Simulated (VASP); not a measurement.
# C: options of its dispersion term

C, P6_3/mmc (no. 194), 4 atoms in the cell. PBE with TS with self-consistent screening; PAW potentials C (PBE set). VASP 6.6.1.

Wanted: energy within 2 meV/atom; pressure within 0.1 GPa.

POSCAR:
```
C
1.0
    2.4610000000      0.0000000000      0.0000000000
   -1.2305000000      2.1312885187      0.0000000000
    0.0000000000      0.0000000000      6.7080000000
C
4
Direct
    0.0000000000      0.0000000000      0.2500000000
    0.0000000000      0.0000000000      0.7500000000
    0.3333333333      0.6666666667      0.2500000000
    0.6666666667      0.3333333333      0.7500000000
```

## Self-consistent screening

| Self-consistent screening | Energy less reference (meV/atom) | Pressure (GPa) | SCF iterations | Time (s) |
|---|---|---|---|---|
| default | 0.0 | 0.70 | 13 | 47 |
| SCSRAD = 30 | 0.4 | 0.71 | 13 | 13 |
| SCSRAD = 60 | -0.1 | 0.70 | 13 | 17 |
| LSCALER0 = F | 16.4 | 2.21 | 13 | 57 |

Chosen: default; SCSRAD = 30 would be accurate enough too and is faster here.

## The input

INCAR:
```
  ALGO = Normal
  EDIFF = 1E-7
  ENCUT = 520
  ISIF = 2
  ISMEAR = 0
  IVDW = 2
  LASPH = T
  LCHARG = F
  LREAL = F
  LVDWSCS = T
  LWAVE = F
  NELM = 100
  PREC = Accurate
  SIGMA = 0.02
```

KPOINTS:
```
k-points
0
Gamma
  9 9 3
```

Commands:
```
cat potpaw_PBE.64/C/POTCAR > POTCAR
mpirun -np 1 vasp_std > vasp.out
```

Limits: the k mesh, the cutoff and the smearing weren't tested, and some of these options change the model, not its accuracy.

The chosen input took VASP 6.6.1 47 s on 1 core (Intel Xeon Platinum 8259CL @ 2.50GHz (Skylake/Cascade Lake)), a shared host.
